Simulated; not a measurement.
# What a trial cell of Mg₃Sn₃N relaxes into

Theory: DFT PBE, scalar-relativistic, plane waves, PAW. Cutoff 420 eV, Gaussian smearing, Γ-centred meshes. Cell and atoms relax first on a coarse mesh, the cell is then made exact in the group found at 0.06 to 0.08 Å, and last on a converged mesh; the steps can't lower the symmetry of their start. No spin polarisation.

This trial cell of Mg₃Sn₃N was written down by chemical analogy (P6_3/mcm, No. 193). Its size is a guess.

```yaml
crystal:
  lattice:
    - [7.90000, 0.00000, 0.00000]
    - [-3.95000, 6.84160, 0.00000]
    - [0.00000, 0.00000, 5.13000]
  atoms:
    - { symbol: Mg, position: [0.00000, 0.23600, 0.25000] }
    - { symbol: Mg, position: [0.76400, 0.00000, 0.75000] }
    - { symbol: Mg, position: [0.76400, 0.76400, 0.25000] }
    - { symbol: Mg, position: [0.23600, 0.23600, 0.75000] }
    - { symbol: Mg, position: [0.23600, 0.00000, 0.25000] }
    - { symbol: Mg, position: [0.00000, 0.76400, 0.75000] }
    - { symbol: Sn, position: [0.40000, 0.00000, 0.75000] }
    - { symbol: Sn, position: [0.40000, 0.40000, 0.25000] }
    - { symbol: Sn, position: [0.60000, 0.60000, 0.75000] }
    - { symbol: Sn, position: [0.00000, 0.60000, 0.25000] }
    - { symbol: Sn, position: [0.60000, 0.00000, 0.25000] }
    - { symbol: Sn, position: [0.00000, 0.40000, 0.75000] }
    - { symbol: N, position: [0.00000, 0.00000, 0.50000] }
    - { symbol: N, position: [0.00000, 0.00000, 0.00000] }
```

The zero of energy is the elements' standard structures at the same level (N₂ as a molecule); no fitted shifts are applied. The references include grey tin.

Q: Which structure results?

A: The symmetry stays P6_3/mcm (No. 193). The volume per atom grows by 17.5 %, from 19.8 to 23.3 Å³. The shortest distance goes from 2.26 Å (Mg–N) to 2.13 Å (Mg–N). The ratio c/a of the conventional cell changes by a factor of 1.11. Conventional cell: a = 8.061 Å, c = 5.790 Å. Mg is surrounded by 2 N at 2.13 Å, 2 Mg at 2.71 Å and 3 Sn at 2.94–3.09 Å; around Sn lie 3 Mg at 2.94–3.09 Å and 2 Sn at 3.05 Å; N is surrounded by 6 Mg at 2.13 Å.

```cif
data_structure
_symmetry_space_group_name_H-M 'P 1'
_symmetry_Int_Tables_number 1
_cell_length_a 8.0612
_cell_length_b 8.0612
_cell_length_c 5.7900
_cell_angle_alpha 90.000
_cell_angle_beta 90.000
_cell_angle_gamma 120.000
_cell_volume 325.84
loop_
_atom_site_label
_atom_site_type_symbol
_atom_site_fract_x
_atom_site_fract_y
_atom_site_fract_z
_atom_site_occupancy
Mg1 Mg 0.00000 0.19423 0.25000 1
Mg2 Mg 0.80577 0.00000 0.75000 1
Mg3 Mg 0.80577 0.80577 0.25000 1
Mg4 Mg 0.19423 0.19423 0.75000 1
Mg5 Mg 0.19423 0.00000 0.25000 1
Mg6 Mg 0.00000 0.80577 0.75000 1
Sn1 Sn 0.44100 0.00000 0.75000 1
Sn2 Sn 0.44100 0.44100 0.25000 1
Sn3 Sn 0.55900 0.55900 0.75000 1
Sn4 Sn 0.00000 0.55900 0.25000 1
Sn5 Sn 0.55900 0.00000 0.25000 1
Sn6 Sn 0.00000 0.44100 0.75000 1
N1 N 0.00000 0.00000 0.50000 1
N2 N 0.00000 0.00000 0.00000 1
```

Q: How does it come out in energy, and is it a metal?

A: The energy over the elements is −0.14 eV/atom and the gap on the 6×6×6 mesh of the 14-atom cell is 0 eV (a metal).

The last run used Gaussian smearing of 0.10 eV. A structure relaxed within its symmetry needn't be a true minimum. Another cell of the same search, in Cm, lies 159 meV/atom lower, so this cell isn't the stable form at this level.

Timing: 3 of the runs behind this (PBE cell relaxation; inputs of 7 to 14 atoms) took 93 s to 6.8 min of wall time each, on one thread of Arm Neoverse V2. Launch command: `dft run input.yaml --threads 1 --pin off --max-ram 2560MiB --backend cpu --events-out ev --progress --plain --runs-dir out`. The hosts were shared with other jobs. The program was a development build.
